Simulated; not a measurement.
Trial structure of Ga4Sb3As, not yet relaxed:

```
CELL_PARAMETERS angstrom
4.05331 0.00000 0.00000
0.00000 4.05331 0.00000
0.00000 0.00000 11.46449
ATOMIC_POSITIONS crystal
Ga 0.50000 0.00000 0.62500
Ga 0.00000 0.50000 0.87500
Ga 0.50000 0.00000 0.12500
Ga 0.00000 0.50000 0.37500
Sb 0.00000 0.00000 0.75000
Sb 0.00000 0.00000 0.25000
Sb 0.50000 0.50000 0.50000
As 0.50000 0.50000 0.00000
```

Method: DFT PBE, scalar-relativistic, plane waves, PAW. Cutoff 420 eV; k points 4×4×2 on the computed 8-atom cell (Γ-centred); Gaussian smearing, width 0.10 eV; no spin polarisation.

The zero of energy is the elements' standard structures at the same level; no fitted shifts are applied.

Question: How far from equilibrium is it?

Answer: The pressure is 14.6 GPa (the mean over three directions, positive in compression), the largest force is 1.56 eV/Å, and the energy is +0.05 eV/atom against the elements. The shortest distance is 2.48 Å.

Question: How much does it gain on relaxing, and where does it end?

Answer: Relaxing gains about 0.25 eV/atom (the start's value is from the coarse mesh, so the gain is rough) in 10 ionic steps and ends at −0.19 eV/atom on the finer mesh. The symmetry stays P-4m2 (No. 115). The volume per atom grows by 20.5 %, from 23.5 to 28.4 Å³. The shortest distance goes from 2.48 Å (Ga–As and Ga–Sb) to 2.56 Å (Ga–As). Conventional cell: a = 4.315 Å, c = 12.193 Å. Ga on its first site has 4 Sb at 2.67 Å; around Sb on a site of symmetry 2mm lie 4 Ga at 2.67 Å; around As lie 4 Ga at 2.56 Å; 2 more sites not described.

The last run used a 10×10×4 mesh (in the run's order of axes) for its 8-atom cell and Gaussian smearing of 0.10 eV. Spin–orbit coupling, which can matter for Sb, is left out. The reference form of As is held partly by dispersion forces, which this level lacks. The relaxation can't lower the symmetry of the start. Symmetry constrained the relaxation, so the result can be a saddle point.

Wall time of the runs with 8 atoms in the input, where recorded: PBE single point, 40 s; PBE cell relaxation (2 runs), 3.2 to 19 min each. They ran on one thread of Intel Xeon at 2.5 GHz (Skylake/Cascade Lake). Launch command: `dft run input.yaml --threads 1 --pin off --max-ram 2560MiB --backend cpu --events-out ev --progress --plain --runs-dir out`. The times give a sense of scale, and aren't a controlled comparison. The hosts were shared, so the times are rough. The program was a development build.
